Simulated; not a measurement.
## GaBi, one cell by several methods

```
Ga Bi
1.0
     0.00000    3.22637    3.22637
     3.22637    0.00000    3.22637
     3.22637    3.22637    0.00000
Ga Bi
1 1
Direct
  0.00000 0.00000 0.00000
  0.25000 0.25000 0.25000
```

Atom numbers follow the list: Ga1, Bi2.

The structure comes from a relaxation in the same program, started in the zincblende type, and has space group F-43m. Whether it is a known phase or the ground state wasn't checked.

No spin–orbit coupling, which matters for the heavy atoms here.

Methods: DFT, PBE, PAW with the program's default frozen-core files, scalar-relativistic; DFT, PBE, all-electron PAW with datasets made for the crystal, scalar-relativistic; DFT, PBE, all-electron LAPW, scalar-relativistic.

For PAW: a Γ-centred 10×10×10 k mesh, Fermi–Dirac smearing of 0.03 eV, cutoff 420 eV, no spin polarisation. The crystal-made all-electron datasets (AE datasets) take a cutoff of 240 eV at this cell. LAPW targets a basis error of 0.5 meV/atom. The runs share mesh, smearing and spin set-up. Plane-wave (PAW) pressures include the program's estimate of the Pulay term.

Stress and pressure are positive in compression.

Levels count from the Fermi level.

| quantity | PAW | AE datasets | LAPW |
| --- | --- | --- | --- |
| pressure (GPa) | 0.00 | 0.01 | 0.01 |
| highest filled level at L (eV) | -0.266 | -0.265 | -0.266 |
| lowest empty level at L (eV) | 3.823 | 3.824 | 3.824 |
| highest filled level at X (eV) | -2.144 | -2.144 | -2.144 |
| lowest empty level at X (eV) | 1.046 | 1.047 | 1.046 |
| highest filled level at W (eV) | -2.576 | -2.576 | -2.576 |
| lowest empty level at W (eV) | 3.334 | 3.336 | 3.335 |

PAW's pressure differs from the LAPW value by about 0.01 GPa or less.

Run times: 3 timed runs behind this (inputs of 2 atoms) needed 23 to 50 s of wall time each, on one thread (processor not recorded). The program was a development build.
